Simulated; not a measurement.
Structure relaxation of YB₂C₂

These are results of an electronic-structure code, DFT PBEsol, scalar-relativistic, plane waves, PAW, not measurements. Cutoff 420 eV, Γ-centred k mesh, Gaussian smearing, no spin polarisation in the final step.

YB₂C₂ was placed on the ThCr2Si2 structure type (I4/mmm, No. 139), with Y in place of Th, C in place of Cr, B in place of Si, at a guessed volume.

```
CELL_PARAMETERS angstrom
-1.68889 1.68889 4.43124
1.68889 -1.68889 4.43124
1.68889 1.68889 -4.43124
ATOMIC_POSITIONS crystal
Y 0.00000 0.00000 0.00000
B 0.62600 0.62600 0.00000
B 0.37400 0.37400 0.00000
C 0.25000 0.75000 0.50000
C 0.75000 0.25000 0.50000
```

Cell and atoms relax at zero pressure; the relaxation can't lower the symmetry of the start. After a coarse first stage the cell is made exact in the group found at 0.06 Å.

The zero of energy is the elements' standard structures at the same level; no fitted shifts are applied.

Question: Which crystal results?

Answer: It keeps I4/mmm (No. 139). The result still has the ThCr2Si2 structure. Conventional cell: a = 3.482 Å, c = 7.085 Å. Y is coordinated by 8 C at 2.48 Å, 2 B at 2.50 Å and 8 B at 2.67 Å; B is coordinated by 4 C at 1.89 Å and 1 B at 2.08 Å; C has 4 B at 1.89 Å, 4 C at 2.46 Å and 4 Y at 2.48 Å.

Space group I4/mmm (No. 139). a = 3.482 Å, b = 3.482 Å, c = 7.085 Å, α = 90.00°, β = 90.00°, γ = 90.00°
```json
{"atom": "Y", "site": "2a", "symmetry": "4/mmm", "x": "0.0000", "y": "0.0000", "z": "0.0000"}
{"atom": "B", "site": "4e", "symmetry": "4mm", "x": "0.5000", "y": "0.5000", "z": "0.1469"}
{"atom": "C", "site": "4d", "symmetry": "-4m2", "x": "0.5000", "y": "0.0000", "z": "0.2500"}
```

Question: What are its volume, energy, density and gap?

Answer: The volume per atom is 8.59 Å³ and the density is 5.20 g/cm³. The energy over the elements is 0.47 eV/atom. The gap on the 16×16×16 mesh is 0 eV (a metal).

The final run used a 16×16×16 mesh on its 5-atom cell and 0.10 eV smearing. The k mesh leaves about 4 meV/atom of noise in metals. Symmetry constrained the relaxation, so the result can be a saddle point.

Cost: 3 runs of about 2 core-minutes in all, on Arm Neoverse V1 (shared hosts).